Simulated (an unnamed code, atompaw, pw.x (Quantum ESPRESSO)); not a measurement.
**Equation-of-state test of one PAW (atompaw) potential (Ga (Z = 31))**

| Quantity | Value |
| --- | --- |
| Element | gallium (Ga) |
| Generator | atompaw 4.2.0.5 |
| Type | PAW |
| Functional | PBE |
| Relativity | scalar-relativistic |
| Frozen core | [Ar] 3d10 |
| Valence charge | 3 |
| Reference configuration | 4s2 4p1 |
| Partial waves | 4s (bound): rc 2.25 bohr; 4s channel at 2 Ry: rc 2.25 bohr; 4p (bound): rc 2.25 bohr; 4p channel at 0.2 Ry: rc 2.25 bohr |
| Local potential | troulliermartins scheme with l = 2 at 1 Ry, radius 2.20 bohr |
| Core correction | smooth core density matched at 1.25 bohr |
| Augmentation charge | besselshape compensation charge, radius 2.10 bohr; PAW radius 2.25 bohr; waves and projectors: custom polynom vanderbiltortho |

Atomic tests: cutoffs needed: 6 Ry and 10 Ry (the cutoffs (Ry, on a coarse ladder) from which the occupation-weighted sum of valence levels, in a spherical-Bessel basis at the reference potential, stays within 10 and 1 mRy of its value at 400 Ry); ghost test: no extra level below or beside the all-electron valence levels (s, p, d, f tested) (spherical-Bessel basis up to 400 Ry, 20 bohr box); lowest eigenvalue of the overlap operator: 0.10 (s channel).

Crystal test: sc Ga in pw.x 7.5, no spin, 12³ k-points, Fermi–Dirac smearing 0.01 Ry, cutoffs 40/400 Ry. The reference is all-electron LAPW (unnamed code) with the same functional, mesh and smearing; V0 and B0 come from Birch–Murnaghan fits to the pressures at five volumes. Errors are pseudo minus all-electron; Δ is the rms difference of the E(V) curves that follow from these fits, minima aligned, over ±6 % about the mean V0. Mesh and smearing are coarse, so the numbers serve the comparison and aren't converged zero-temperature values; the lattice is a test structure that the element need not adopt.

```tsv
V (Å³/atom)	P all-electron (GPa)	P pseudo (GPa)
19.318	2.23	0.57
19.827	0.79	-0.75
20.335	-0.45	-1.90
20.843	-1.50	-2.86
21.352	-2.37	-3.67
```

All-electron: a0 = 2.721 Å (V0 = 20.14 Å³/atom), B0 = 47.8 GPa.

Pseudopotential: mean pressure error (GPa): -1.46; a0 (Å): 2.693; a0 error (%): -1.03; B0 error (%): +8.9; Δ (meV/atom): 6.7. This is a poor potential for the solid.

Q: At the middle volume, how do free energy and pressure move when the wave cutoff is lowered (ecutrho held at 400 Ry)?

A:

| cutoff (Ry) | shift of F (meV/atom) | shift of P (GPa) |
| --- | --- | --- |
| 18 | +16.1 | +0.10 |
| 24 | +4.1 | -0.07 |
| 32 | +0.2 | -0.01 |

The 8 pw.x runs together took about 58 s on one core of a shared server CPU.
